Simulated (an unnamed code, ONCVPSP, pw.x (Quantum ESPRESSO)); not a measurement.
# protactinium: does the ONCV potential hold in the solid?

protactinium, optimised norm-conserving Vanderbilt (ONCV), made with ONCVPSP 4.0.1.1 (patched build) (PBE, scalar-relativistic). Core [Xe] 4f14 5d10, reference 5f2 6s2 6p6 6d1 (charge +2). Waves: 6s: rc 2.65 bohr, ncon 5, nbas 8, qcut 3.7 1/bohr, 2 projectors, debl 0.6 Ha; 6p: rc 3.00 bohr, ncon 4, nbas 8, qcut 5.8 1/bohr, 2 projectors, debl 0.7 Ha; 6d: rc 4.00 bohr, ncon 4, nbas 9, qcut 4.6 1/bohr, 2 projectors, debl 3.4 Ha; 5f: rc 2.15 bohr, ncon 4, nbas 9, qcut 8.3 1/bohr, 2 projectors, debl 0.6 Ha. Local part: polynomial inside 2.05 bohr (lpopt 5, dvloc0 -1 Ha). Core correction: none.

In the s channel the program set the typed energies aside and used -2.151, 0.050 Ha. In the p channel the program set the typed energies aside and used -1.293, 0.050 Ha.

Atomic tests: cutoffs needed: 26 Ha and 29 Ha (the cutoffs (Ha) at which the residual kinetic energy of the hardest occupied pseudo-wave falls to 1 and 0.1 mHa per electron); ghost test: no bound ghost flagged; GHOST(+) flagged for s at 47.9 eV; largest excitation error: +204 meV (all-electron minus pseudo) for 5f1 6s2 6p6 6d2 7s1, out of 4 test configurations.

Crystal test: fcc Pa in pw.x 7.5, no spin, 12³ k-points, Fermi–Dirac smearing 0.01 Ry, cutoffs 70/280 Ry. The reference is all-electron LAPW (unnamed code) with the same functional, mesh and smearing; V0 and B0 come from Birch–Murnaghan fits to the pressures at five volumes. Errors are pseudo minus all-electron; Δ is the rms difference of the E(V) curves that follow from these fits, minima aligned, over ±6 % about the mean V0. Mesh and smearing are coarse, so the numbers serve the comparison and aren't converged zero-temperature values; the lattice is a test structure that the element need not adopt.

All-electron: a0 = 4.665 Å (V0 = 25.38 Å³/atom), B0 = 92.7 GPa.

Q: How far does the potential miss the all-electron equation of state?

A: mean pressure error (GPa): +0.31; a0 (Å): 4.670; a0 error (%): +0.10; B0 error (%): +1.8; Δ (meV/atom): 1.6. The largest radius (4.00 bohr) exceeds half the bond length (3.11 bohr), so the spheres overlap, which is one possible source of error among others.

```csv
V (Å³/atom),P all-electron (GPa),P pseudo (GPa)
23.947,6.09,6.54
24.577,3.20,3.58
25.207,0.66,0.98
25.837,-1.58,-1.34
26.467,-3.55,-3.38
```

Q: At the middle volume, how do free energy and pressure move when the wave cutoff is lowered (ecutrho kept at four times it)?

A:

```json
{"cutoff (Ry)": "32", "shift of F (meV/atom)": "+1912.8", "shift of P (GPa)": "-22.35"}
{"cutoff (Ry)": "42", "shift of F (meV/atom)": "+423.3", "shift of P (GPa)": "-14.76"}
{"cutoff (Ry)": "56", "shift of F (meV/atom)": "+9.8", "shift of P (GPa)": "-0.81"}
```

Input at the middle volume:

```
&control
  calculation='scf', prefix='x', pseudo_dir='./', outdir='./tmp', tstress=.true., disk_io='none'
/
&system
  ibrav=0, nat=1, ntyp=1, ecutwfc=70, ecutrho=280, nbnd=14,
  occupations='smearing', smearing='fd', degauss=0.01
/
&electrons
  conv_thr=1e-09, mixing_beta=0.4, electron_maxstep=70
/
ATOMIC_SPECIES
Pa 1.0 Pa.UPF
CELL_PARAMETERS angstrom
  0.00000000 2.32718221 2.32718221
  2.32718221 0.00000000 2.32718221
  2.32718221 2.32718221 0.00000000
ATOMIC_POSITIONS crystal
Pa 0.0000 0.0000 0.0000
K_POINTS automatic
12 12 12 0 0 0
```

```bash
pw.x < Pa.scf.in > Pa.scf.out
```

Lines of the output:

```
Message from routine setup:
     using ibrav=0 with symmetry is DISCOURAGED, use correct ibrav instead
     lattice parameter (alat)  =       6.2193  a.u.
     unit-cell volume          =     170.1053 (a.u.)^3
     number of electrons       =        13.00
     number of Kohn-Sham states=           14
     kinetic-energy cutoff     =      70.0000  Ry
     charge density cutoff     =     280.0000  Ry
     scf convergence threshold =      1.0E-09
     Exchange-correlation= PBE
     number of k points=    72  Fermi-Dirac smearing, width (Ry)=  0.0100
     iteration #  1     ecut=    70.00 Ry     beta= 0.40
     total energy              =     -87.09928465 Ry
     estimated scf accuracy    <       3.18071002 Ry
     iteration #  2     ecut=    70.00 Ry     beta= 0.40
     total energy              =     -87.13296048 Ry
     estimated scf accuracy    <       0.34377815 Ry
     iteration #  3     ecut=    70.00 Ry     beta= 0.40
     total energy              =     -87.20112139 Ry
     estimated scf accuracy    <       0.10023776 Ry
     iteration #  4     ecut=    70.00 Ry     beta= 0.40
     total energy              =     -87.22896959 Ry
     estimated scf accuracy    <       0.16593470 Ry
     iteration #  5     ecut=    70.00 Ry     beta= 0.40
     total energy              =     -87.25215467 Ry
     estimated scf accuracy    <       0.00231893 Ry
     iteration #  6     ecut=    70.00 Ry     beta= 0.40
     total energy              =     -87.25260547 Ry
     estimated scf accuracy    <       0.00036752 Ry
     iteration #  7     ecut=    70.00 Ry     beta= 0.40
     total energy              =     -87.25259146 Ry
     estimated scf accuracy    <       0.00010563 Ry
     iteration #  8     ecut=    70.00 Ry     beta= 0.40
     total energy              =     -87.25259907 Ry
     estimated scf accuracy    <       0.00001241 Ry
     iteration #  9     ecut=    70.00 Ry     beta= 0.40
     total energy              =     -87.25259848 Ry
     estimated scf accuracy    <       0.00000434 Ry
     iteration # 10     ecut=    70.00 Ry     beta= 0.40
     total energy              =     -87.25259871 Ry
     estimated scf accuracy    <       0.00000055 Ry
     iteration # 11     ecut=    70.00 Ry     beta= 0.40
     total energy              =     -87.25259882 Ry
     estimated scf accuracy    <       0.00000001 Ry
     iteration # 12     ecut=    70.00 Ry     beta= 0.40
     total energy              =     -87.25259883 Ry
     estimated scf accuracy    <          2.1E-09 Ry
     iteration # 13     ecut=    70.00 Ry     beta= 0.40
     the Fermi energy is    20.2370 ev
!    total energy              =     -87.25259883 Ry
     estimated scf accuracy    <          4.2E-10 Ry
     smearing contrib. (-TS)   =      -0.00769150 Ry
     The total energy is F=E-TS. E is the sum of the following terms:
     one-electron contribution =       5.03503761 Ry
     hartree contribution      =       6.83443501 Ry
     xc contribution           =     -11.01887910 Ry
     ewald contribution        =     -88.09550084 Ry
     convergence has been achieved in  13 iterations
          total   stress  (Ry/bohr**3)                   (kbar)     P=        9.76
     Message from routine punch:
     Nothing written, as per user request (disk_io='none')
```

The run at the middle volume (72 k-points, 13 iterations) took about 72 s on one core of a shared host (Neoverse-N1, 64 threads, 124 GiB, load 54).
